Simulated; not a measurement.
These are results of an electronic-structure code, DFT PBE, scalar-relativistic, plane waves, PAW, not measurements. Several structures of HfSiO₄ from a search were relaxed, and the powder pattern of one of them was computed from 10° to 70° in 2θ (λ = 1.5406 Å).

Cu Kα1 powder pattern (kinematic, no thermal factors).
2θ (°) (relative intensity): 17.94 (54), 23.22 (2), 23.67 (55), 25.89 (16), 29.49 (34), 29.86 (100), 34.73 (15), 36.34 (4), 37.52 (9), 39.36 (12), 39.64 (10), 41.08 (8), 41.88 (15), 43.83 (22), 44.59 (4), 47.47 (7), 48.43 (15), 48.71 (1), 48.95 (10), 51.37 (6), 52.05 (21), 52.55 (22), 53.23 (8), 55.51 (11), 55.77 (2), 57.99 (6), 59.07 (5), 59.28 (6), 59.86 (7), 61.20 (6), 61.42 (1), 62.03 (7), 62.47 (7), 63.03 (11), 64.34 (4), 64.35 (4), 67.58 (2), 67.59 (8), 69.13 (3), 69.17 (2)

Problem. Which structure gives it?
A.

```
Hf Si O
1.0
     6.05248    0.00000    0.00000
     0.00000    4.94083    0.00000
     0.00000    0.00000    4.78981
Hf Si O
2 2 8
Direct
  0.50000 0.94286 0.80217
  0.00000 0.05714 0.30217
  0.50000 0.35368 0.23547
  0.00000 0.64632 0.73547
  0.79039 0.82714 0.59693
  0.70961 0.17286 0.09693
  0.29039 0.17286 0.09693
  0.20961 0.82714 0.59693
  0.00000 0.34932 0.59765
  0.50000 0.65068 0.09765
  0.00000 0.70336 0.06646
  0.50000 0.29664 0.56646
```

B.

```
Hf Si O
1.0
     2.73802   -4.10708    0.00000
     2.73802    4.10708    0.00000
     0.00000    0.00000    6.72287
Hf Si O
2 2 8
Direct
  0.00000 0.00000 0.50000
  0.00000 0.00000 0.00000
  0.64897 0.35103 0.75000
  0.35103 0.64897 0.25000
  0.27992 0.21676 0.75000
  0.78324 0.72008 0.75000
  0.75840 0.24160 0.94883
  0.75840 0.24160 0.55117
  0.21676 0.27992 0.25000
  0.72008 0.78324 0.25000
  0.24160 0.75840 0.05117
  0.24160 0.75840 0.44883
```

C.

```
Hf Si O
1.0
    -3.32281    3.32281    3.00690
     3.32281   -3.32281    3.00690
     3.32281    3.32281   -3.00690
Hf Si O
2 2 8
Direct
  0.00000 0.00000 0.00000
  0.75000 0.25000 0.50000
  0.50000 0.50000 0.00000
  0.25000 0.75000 0.50000
  0.13467 0.31888 0.81580
  0.50308 0.31888 0.18421
  0.24692 0.93112 0.31579
  0.61533 0.93112 0.68420
  0.68112 0.86533 0.18421
  0.68112 0.49692 0.81580
  0.06888 0.38467 0.31579
  0.06888 0.75308 0.68420
```

Solution. A. Its strongest line, at 2θ = 29.86°, has d = λ/(2 sin θ) = 2.990 Å and is the (1 1 1) reflection of the conventional Pmn2_1 cell with a = 6.052 Å, b = 4.941 Å, c = 4.790 Å. The others have their strongest lines at 19.5° (Cmcm); 26.8° (I4_1/amd). In energy it lies 138 meV/atom above the lowest of those shown.

These are computed cells and needn't be stable.

Run times: 3 of the runs behind this (PBE cell relaxation; inputs of 12 atoms) needed 38 s to 3.5 min of wall time each, on one thread of Intel Xeon Platinum 8488C (Sapphire Rapids). Launch command: `dft run input.yaml --threads 1 --pin off --max-ram 2560MiB --backend cpu --events-out ev --progress --plain --runs-dir out`. The hosts were shared, and the program was a development build.
